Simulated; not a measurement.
## SnSe₂: start and end of a relaxation

Recipe of this trial structure of SnSe₂: species swapped into a database cell of NiI2 (R-3m, No. 166), with Sn on the Ni sites and Se on the I sites. Its size is a rough estimate.

POSCAR.start

```
Sn Se
1.0
     1.83423    1.05899    6.16876
    -1.83423    1.05899    6.16876
     0.00000   -2.11798    6.16876
Sn Se
1 2
Cartesian
  0.0000 0.0000 0.0000
  0.0000 0.0000 4.6266
  0.0000 0.0000 13.8797
```

The calculation used DFT PBE, scalar-relativistic, plane waves, PAW. Cutoff 420 eV, Gaussian smearing, Γ-centred meshes. Cell and atoms relax first on a coarse mesh, the cell is then made exact in the group found at 0.06 to 0.08 Å, and last on a converged mesh; the steps can't lower the symmetry of their start. No spin polarisation.

POSCAR.end

```
Sn Se
1.0
     1.93463    1.11696    7.36544
    -1.93463    1.11696    7.36544
     0.00000   -2.23392    7.36544
Sn Se
1 2
Direct
  0.00000 0.00000 0.00000
  0.26111 0.26111 0.26111
  0.73889 0.73889 0.73889
```

The symmetry stays R-3m (No. 166). The end has the cadmium chloride type. The volume per atom grows by 32.8 %, from 24.0 to 31.8 Å³. The shortest distance goes from 2.62 Å (Sn–Se) to 2.75 Å (Sn–Se). The ratio c/a of the conventional cell changes by a factor of 1.13.

* Volume per atom: 31.8 Å³
* Density: 4.8 g/cm³
* Energy over the elements: −0.341 eV/atom
* Gap on the 12×12×12 mesh of the 3-atom cell: 0.65 eV

The zero of energy is the elements' standard structures at the same level; no fitted shifts are applied. The references include grey tin. A negative formation energy is needed for stability but isn't enough: competing phases decide.

The last run used Gaussian smearing of 0.02 eV. No dispersion correction is applied, so the spacing and binding between layers, chains or molecules are poorly described. Kohn–Sham gaps at this level usually fall short of measured ones. The reference form of Se is held partly by dispersion forces, which this level lacks. A later test with randomly moved atoms came back to the same energy, though modes that don't fit the test's cell weren't probed.

Timing: 3 of the runs behind this (PBE cell relaxation; inputs of 3 atoms) needed 4.8 s to 1.7 min of wall time each, on one thread of AMD EPYC 9R45 (Zen 5). Launch command: `dft run input.yaml --threads 1 --pin off --max-ram 2560MiB --backend cpu --events-out ev --progress --plain --runs-dir out`. The hosts were shared, and the program was a development build.
